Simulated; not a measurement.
Method: DFT PBE, scalar-relativistic, plane waves, PAW. Settings: cutoff 420 eV, Γ-centred meshes spaced at most about 0.3 Å⁻¹, and about 0.25 Å⁻¹ or finer for metals (2π included), Gaussian smearing. No spin polarisation in the final relaxations.

All energies are static (0 K, no zero-point motion). All come from trial cells, and lower structures may exist.

Question: Order these relaxed structures of B by energy, lowest first, with the energy over the lowest of them.
1.

```xyz
2
Lattice="3.0111 0.0000 0.0000 -1.5055 2.6077 0.0000 0.0000 0.0000 1.9357" Properties=species:S:1:pos:R:3 pbc="T T T"
B     0.0000    1.7385    0.9679
B     1.5055    0.8692    0.9679
```

2.

```xyz
4
Lattice="2.7965 0.0000 0.0000 0.0000 3.4146 0.0000 0.0000 0.0000 3.3153" Properties=species:S:1:pos:R:3 pbc="T T T"
B     0.0000    2.5511    0.2636
B     1.3982    0.0000    2.8080
B     0.0000    0.8635    0.2636
B     0.0000    0.0000    1.9113
```

3.

```xyz
4
Lattice="0.9295 -2.9400 0.0000 0.9295 2.9400 0.0000 0.0000 0.0000 4.8791" Properties=species:S:1:pos:R:3 pbc="T T T"
B     0.9295    2.1796    0.4077
B     0.9295    0.7603    2.8473
B     0.9295   -0.7603    2.0318
B     0.9295   -2.1796    4.4713
```

4.

```xyz
9
Lattice="2.8227 1.6297 2.2202 -2.8227 1.6297 2.2202 0.0000 -3.2593 2.2202" Properties=species:S:1:pos:R:3 pbc="T T T"
B    -0.2814    1.0523    4.7137
B    -0.7706   -0.7698    4.7137
B     1.0520   -0.2824    4.7137
B     1.0520    0.2824    1.9470
B    -0.2814   -1.0523    1.9470
B    -0.7706    0.7698    1.9470
B    -1.6747    0.0000    3.3304
B     0.8374   -1.4503    3.3304
B     0.8374    1.4503    3.3304
```

Answer: 3 (0 meV/atom), 2 (188 meV/atom), 4 (375 meV/atom), 1 (399 meV/atom). Forms: 3 Cmce; 2 Pmm2; 4 R32; 1 P6/mmm. Counting all near atoms (those within 1.25 times the shortest such distance or 1.15 times the sum of covalent radii; a plus sign parts nearer from farther groups; a slash parts the counts of unlike sites): cell 3 has B 7; cell 2 has B 2+4/6; cell 4 has B 4+2/7; cell 1 has B 3+2.

Cells relaxed within their symmetry can be saddle points. The Cmce cell of B came from shaking the P6/mmm one. The part of the Crystallography Open Database at hand lists B in space groups No. 58, 134, 166; no cell shown has one of them. Some types were kept out of the candidates beforehand, so the set may lack a known form.

Timing: 4 of the runs behind this (PBE cell relaxation; inputs of 2 to 9 atoms) needed 42 s to 3.4 min of wall time each, on one thread of Arm Neoverse V1 or Arm Neoverse V2. Launch command: `dft run input.yaml --threads 1 --pin off --max-ram 2560MiB --backend cpu --events-out ev --progress --plain --runs-dir out`. The hosts were shared with other jobs. The program was a development build.
